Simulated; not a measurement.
This guess for Ga4Sb3As is about to be relaxed.

```
CELL_PARAMETERS angstrom
4.05331 0.00000 0.00000
0.00000 4.05331 0.00000
0.00000 0.00000 11.46449
ATOMIC_POSITIONS crystal
Ga 0.50000 0.00000 0.62500
Ga 0.00000 0.50000 0.87500
Ga 0.50000 0.00000 0.12500
Ga 0.00000 0.50000 0.37500
Sb 0.50000 0.50000 0.25000
Sb 0.00000 0.00000 0.50000
Sb 0.50000 0.50000 0.75000
As 0.00000 0.00000 0.00000
```

The calculation used DFT PBE, scalar-relativistic, plane waves, PAW. Cutoff 420 eV, Gaussian smearing, Γ-centred meshes. Cell and atoms relax first on a coarse mesh and then on a finer one. In between, the cell is made exact in the group found at 0.06 Å. In metals the finer mesh still leaves noise of several meV/atom or more. The steps can't lower the symmetry of their start. No spin polarisation.

A guess keeps its type if space group and coordination stay and the shape of the cell changes little (axis ratios within about 15 %, angles within 6°); the volume may change.

Question: Will the relaxed cell still be of the starting type?

Answer: It keeps its type. The symmetry stays P-4m2 (No. 115). The volume per atom grows by 20.5 %, from 23.5 to 28.4 Å³. The shortest distance goes from 2.48 Å (Ga–As and Ga–Sb) to 2.56 Å (Ga–As). The ratio c/a of the conventional cell changes by a factor of 1.00. Counting neighbours within 15 % of an atom's shortest distance, the start has As 4, Ga 4, Sb 4 and the end As 4, Ga 4, Sb 4.

The last run used a 10×10×4 mesh (in the run's order of axes) for its 8-atom cell and Gaussian smearing of 0.10 eV. These runs have no spin–orbit coupling, which can matter for Sb. A structure relaxed within its symmetry needn't be a true minimum.

Wall-clock times with 8 atoms in the input, where recorded: PBE single point, 5.8 s; PBE cell relaxation (2 runs), 37 s to 4.3 min each. They ran on one thread of Intel Xeon Platinum 8488C (Sapphire Rapids). Launch command: `dft run input.yaml --threads 1 --pin off --max-ram 2560MiB --backend cpu --events-out ev --progress --plain --runs-dir out`. Each time covers all that its run computed. The hosts were shared, and the program was a development build.
